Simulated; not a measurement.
Theory: DFT PBE, scalar-relativistic, plane waves, PAW. All cells share a 420 eV cutoff and Γ-centred k meshes spaced at most about 0.3 Å⁻¹ (about 0.25 or finer for metals, 2π included). No spin polarisation.

All energies are static (0 K, no zero-point motion).

Question: Order these relaxed structures of LaAl2N3 by energy, lowest first, with the energy over the lowest of them.
A.

Space group P6/mmm (No. 191). a = 5.366 Å, b = 5.366 Å, c = 2.768 Å, α = 90.00°, β = 90.00°, γ = 120.00°
| atom | site | symmetry | x | y | z |
| --- | --- | --- | --- | --- | --- |
| La | 1b | 6/mmm | 0.0000 | 0.0000 | 0.5000 |
| Al | 2d | -6m2 | 0.6667 | 0.3333 | 0.5000 |
| N | 3f | mmm | 0.5000 | 0.5000 | 0.0000 |

B.

Space group P4mm (No. 99). a = 3.729 Å, b = 3.729 Å, c = 7.778 Å, α = 90.00°, β = 90.00°, γ = 90.00°
| atom | site | symmetry | x | y | z |
| --- | --- | --- | --- | --- | --- |
| La | 1b | 4mm | 0.5000 | 0.5000 | 0.3471 |
| Al | 1b | 4mm | 0.5000 | 0.5000 | 0.7244 |
| Al | 1a | 4mm | 0.0000 | 0.0000 | 0.6031 |
| N | 2c | 2mm. | 0.5000 | 0.0000 | 0.6696 |
| N | 1a | 4mm | 0.0000 | 0.0000 | 0.3448 |

C.

Space group P4mm (No. 99). a = 3.860 Å, b = 3.860 Å, c = 6.352 Å, α = 90.00°, β = 90.00°, γ = 90.00°
| atom | site | symmetry | x | y | z |
| --- | --- | --- | --- | --- | --- |
| La | 1b | 4mm | 0.5000 | 0.5000 | 0.4397 |
| Al | 2c | 2mm. | 0.5000 | 0.0000 | 0.9298 |
| N | 2c | 2mm. | 0.5000 | 0.0000 | 0.6431 |
| N | 1a | 4mm | 0.0000 | 0.0000 | 0.0361 |

D.

Space group P-3m1 (No. 164). a = 3.164 Å, b = 3.164 Å, c = 7.904 Å, α = 90.00°, β = 90.00°, γ = 120.00°
```tsv
atom	site	symmetry	x	y	z
La	1a	-3m.	0.0000	0.0000	0.0000
Al	2d	3m.	0.3333	0.6667	0.6476
N	1b	-3m.	0.0000	0.0000	0.5000
N	2d	3m.	0.3333	0.6667	0.2155
```

Answer: D (0 meV/atom), B (19 meV/atom), A (469 meV/atom), C (667 meV/atom). Counting N atoms around Al and La (those within 1.25 times the shortest such distance or 1.15 times the sum of covalent radii; a plus sign parts nearer from farther groups; a slash parts the counts of unlike sites): D has La 6, Al 6; B has La 4+4, Al 4/5; A has La 12, Al 6; C has La 4, Al 1+2. All come from invented guesses.

For metals, differences of a few meV/atom aren't resolved. No dispersion correction is applied, so the spacing and binding between layers, chains or molecules are poorly described (P4mm at 18.0 Å³/atom), and this can change margins and order among such cells. Cells relaxed within their symmetry can be saddle points. Some structure types and database cells were kept out of the candidates from the start, so a known form may be missing.
